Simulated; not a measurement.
Elements on the sites of an ideal hcp lattice, at a guessed lattice constant:

```
Sc Cu
1.0
     4.46719    2.57914    0.00000
     0.00000    5.15827    4.76501
     4.46719   -2.57914    4.76501
Sc Cu
6 6
Direct
  0.04167 0.29167 0.95833
  0.54167 0.12500 0.12500
  0.95833 0.37500 0.37500
  0.95833 0.70833 0.04167
  0.45833 0.54167 0.20833
  0.45833 0.20833 0.54167
  0.04167 0.62500 0.62500
  0.04167 0.95833 0.29167
  0.54167 0.45833 0.79167
  0.54167 0.79167 0.45833
  0.95833 0.04167 0.70833
  0.45833 0.87500 0.87500
```

Cell and atoms were relaxed without symmetry on coarser meshes and computed once more. Level of theory: DFT PBE, scalar-relativistic, plane waves, PAW.

Settings: cutoff 420 eV, Γ-centred mesh 7×6×6 on the computed 12-atom cell, Gaussian smearing of 0.10 eV; no spin polarisation.

The relaxation ran on 3×2×2 (shifted) and then 4×4×4 k points with a smearing of 0.1 eV, from sites shaken by 0.02 Å.

Question: What does the relaxation give?

Answer: A volume of 18.10 Å³/atom and no gap on the mesh. It lies 0.13 eV/atom below the elements' standard states (static lattices, no corrections for gases). The atoms leave their sites by 0.88 Å (root mean square) and 1.20 Å at most, and the cell stretches by up to 15.0 % at fixed volume, so the lattice hasn't survived.

```yaml
crystal:
  lattice:
    - [4.92644, 2.84263, -0.42179]
    - [0.09437, 4.75007, 4.51519]
    - [4.16235, -2.29067, 4.51235]
  atoms:
    - { symbol: Sc, position: [0.97143, 0.34120, 0.86586] }
    - { symbol: Sc, position: [0.47092, 0.03249, 0.17416] }
    - { symbol: Sc, position: [0.89939, 0.45613, 0.35397] }
    - { symbol: Sc, position: [0.08009, 0.80258, 0.93442] }
    - { symbol: Sc, position: [0.39988, 0.51994, 0.28899] }
    - { symbol: Sc, position: [0.58003, 0.10081, 0.63576] }
    - { symbol: Cu, position: [0.98837, 0.74202, 0.56288] }
    - { symbol: Cu, position: [0.93655, 0.05318, 0.25447] }
    - { symbol: Cu, position: [0.43699, 0.42131, 0.88576] }
    - { symbol: Cu, position: [0.48721, 0.73009, 0.57485] }
    - { symbol: Cu, position: [0.12675, 0.07974, 0.55213] }
    - { symbol: Cu, position: [0.62710, 0.71880, 0.91234] }
```

Cost: 2 runs of about 19 core-minutes in all (earlier runs that led there not counted), on Intel Xeon Platinum 8259CL (Skylake/Cascade Lake) (shared hosts).